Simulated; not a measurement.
# SnO2: a single-point run

Wanted: a converged single-point run for SnO2, and a check of what comes out. The structure is shown as the input types it. The cell is built on a prototype (fluorite) and needn't be the phase found in nature.

Program: an electronic-structure code. Level of theory: density functional or hybrid calculation with the settings of its input, plane waves. These are calculated values, not measurements.

3 further runs of the same task are left out: 3 that didn't finish.

## (1) Starting point

The structure is cubic, space group Fm-3m (No. 225). Conventional cell: a = 5.067 Å, b = 5.067 Å, c = 5.067 Å, α = 90.00°, β = 90.00°, γ = 90.00°. Around Sn (site symmetry m-3m) lie 8 O at 2.19 Å. O (site symmetry -43m) has 4 Sn at 2.19 Å as nearest neighbours.

Structure file:

```xyz
3
Lattice="0.0000 2.5335 2.5335 2.5335 0.0000 2.5335 2.5335 2.5335 0.0000" Properties=species:S:1:pos:R:3 pbc="T T T"
Sn    0.0000    0.0000    0.0000
O     1.2667    1.2667    1.2667
O     3.8002    3.8002    3.8002
```

## (2) Input and run

File input.yaml:

```yaml
crystal:
  lattice:
    - [0.0, 2.5334669704, 2.5334669704]
    - [2.5334669704, 0.0, 2.5334669704]
    - [2.5334669704, 2.5334669704, 0.0]
  atoms:
    - { symbol: Sn, position: [0.0, 0.0, 0.0] }
    - { symbol: O, position: [0.25, 0.25, 0.25] }
    - { symbol: O, position: [0.75, 0.75, 0.75] }
kpoints:
  mp_grid: { grid: [6, 6, 6] }
hamiltonian:
  xc: pbe
scf:
  occupations: { method: cold, width: 4 }
  n_extra_bands: 4
output:
  forces: true
  stress: true
  eigenvalues: true
```

Run with:

```console
> dft run input.yaml --threads 4 --pin off --max-ram 3686MiB --backend cpu --events-out ev --progress --plain --runs-dir out
```

What happens when this is run?

This run ends as converged. That alone doesn't make the input a sound one.

Look at the input: scf.occupations.width is 4. The width is far wider than usual, so occupations near the Fermi level are blurred and the entropy term grows.

Run again and compare: set scf.occupations.width to 0.5.

Timing: of two timed runs behind this (inputs of 3 atoms), the shorter took 0.37 s of wall time and the longer 0.4 s, on 4 threads of Arm Neoverse V1. The hosts were shared, and the program was a development build.
